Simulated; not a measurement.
The calculation used DFT PBE, scalar-relativistic, plane waves, PAW. Settings: cutoff 420 eV, Γ-centred meshes spaced at most about 0.3 Å⁻¹, and about 0.25 Å⁻¹ or finer for metals (2π included), Gaussian smearing. Spin is collinear in cells that carry moments; the others ran without spin or lost their moments.

Temperature and zero-point effects are left out.

Two relaxed structures of CoSi4Ru3:

A. (no moments)

```
Co Si Ru
1.0
     2.92216    0.00000    0.00000
     0.00000    2.92216    0.00000
     0.00000    0.00000   11.43354
Co Si Ru
1 4 3
Direct
  0.00000 0.00000 0.00000
  0.50000 0.50000 0.11379
  0.50000 0.50000 0.37158
  0.50000 0.50000 0.62842
  0.50000 0.50000 0.88621
  0.00000 0.00000 0.24224
  0.00000 0.00000 0.50000
  0.00000 0.00000 0.75776
```

B. (parallel moments up to 0.6 μB)

```
Si Co Ru
1.0
     5.79519    0.00000    0.00000
     0.00000    5.79519    0.00000
     0.00000    0.00000    2.92405
Si Co Ru
4 1 3
Cartesian
  4.3153 4.3153 1.4620
  4.3153 1.4799 1.4620
  1.4799 4.3153 1.4620
  1.4799 1.4799 1.4620
  2.8976 2.8976 0.0000
  0.0000 0.0000 0.0000
  0.0000 2.8976 0.0000
  2.8976 0.0000 0.0000
```

Task: Which placement of the atoms is lower in energy, and by how much?

Result: A is lower, by 24 meV/atom. The two share one framework of sites and differ in which element sits where. A has space group P4/mmm (No. 123), 12.2 Å³/atom and no gap on its mesh; B has space group P4/mmm (No. 123), 12.3 Å³/atom and no gap. Counting Si atoms around Co and Ru (those within 1.25 times the shortest such distance or 1.15 times the sum of covalent radii, 1.27 where that leaves under three), A and B both have Co 8, Ru 8. Their magnetic states differ too. In A, around Co lie 8 Si at 2.44 Å, 2 Ru at 2.77 Å and 4 Co at 2.92 Å; around Si on its first site lie 4 Co at 2.44 Å, 4 Ru at 2.54 Å, 1 Si at 2.60 Å and 5 Si at 2.92–2.95 Å; Ru on a site of symmetry 4mm is surrounded by 8 Si at 2.54 Å, 1 Co at 2.77 Å and 5 Ru at 2.92–2.95 Å; 2 more sites not described. In B, Si is surrounded by 2 Co at 2.48 Å, 6 Ru at 2.52–2.55 Å and 6 Si at 2.84–2.96 Å; around Co lie 8 Si at 2.48 Å, 4 Ru at 2.90 Å and 2 Co at 2.92 Å; Ru on a site of symmetry 4/mmm is surrounded by 8 Si at 2.55 Å and 6 Ru at 2.90–2.92 Å; 1 more site not described. Both come from invented guesses. Shaken at random and relaxed again, A came back. Shaken at random and relaxed again, B came back.

For metals, differences of a few meV/atom aren't resolved. Another magnetic order may lie lower.
